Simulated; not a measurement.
The elements of this relaxed trial crystal are hidden behind letters.

```
lattice vectors (Å)
   4.7741    0.0000    0.0000
  -2.3871    4.1345    0.0000
   0.0000    0.0000    4.4296
fractional positions
X 0.0000 0.0000 0.0000
Z 0.6667 0.3333 0.0000
Z 0.3401 0.0000 0.5000
Z 0.3333 0.6667 0.0000
Z 0.6599 0.6599 0.5000
Z 0.0000 0.3401 0.5000
```

Level of theory: DFT PBE, scalar-relativistic, plane waves, PAW. The final run on the 6-atom cell used 420 eV, a Γ-centred 6×6×8 mesh, 0.10 eV smearing and no spin polarisation.

| Item | Value |
| --- | --- |
| Space group | P-62m (No. 189) |
| Conventional cell | a = 4.774 Å, c = 4.430 Å |
| Volume per atom | 14.57 Å³ |
| Density | 19.58 g/cm³ |
| Formation energy | 0.00 eV/atom |
| Gap on the 6×6×8 mesh of the 6-atom cell | 0 eV (a metal) |

Energies are uncorrected and count from the elements' standard states at the same level.

Question: X is a p-block element of period 4 and Z is a d-block element of period 6. Which elements are they?

Answer: X = Ga, Z = Ir, so the formula is GaIr5. Density times volume gives a mean mass of 19.58 × 14.57/1.6605 = 171.8 u per atom, and this set has 171.8 u. Ga is surrounded by 12 Ir at 2.75–2.76 Å; around Ir on a site of symmetry -6 lie 9 Ir at 2.72–2.76 Å and 3 Ga at 2.76 Å; around Ir on a site of symmetry m2m lie 10 Ir at 2.72–2.81 Å and 2 Ga at 2.75 Å. Other sets within the hints have nearly the same mass, so mass alone doesn't settle it; this one was computed.

These runs have no spin–orbit coupling, which can matter for Ir. A structure relaxed within its symmetry needn't be a true minimum. Another cell of the same search, in P4/mmm, lies 52 meV/atom lower, so this cell isn't the stable form at this level.

Wall time of the runs with 6 atoms in the input, where recorded: PBE single point, 10 s; PBE cell relaxation (3 runs), 7.9 to 33 s each. They ran on one thread of AMD EPYC 9R45 (Zen 5). Launch command: `dft run input.yaml --threads 1 --pin off --max-ram 2560MiB --backend cpu --events-out ev --progress --plain --runs-dir out`. The times give a sense of scale, and aren't a controlled comparison. The hosts were shared with other jobs. The program was a development build.
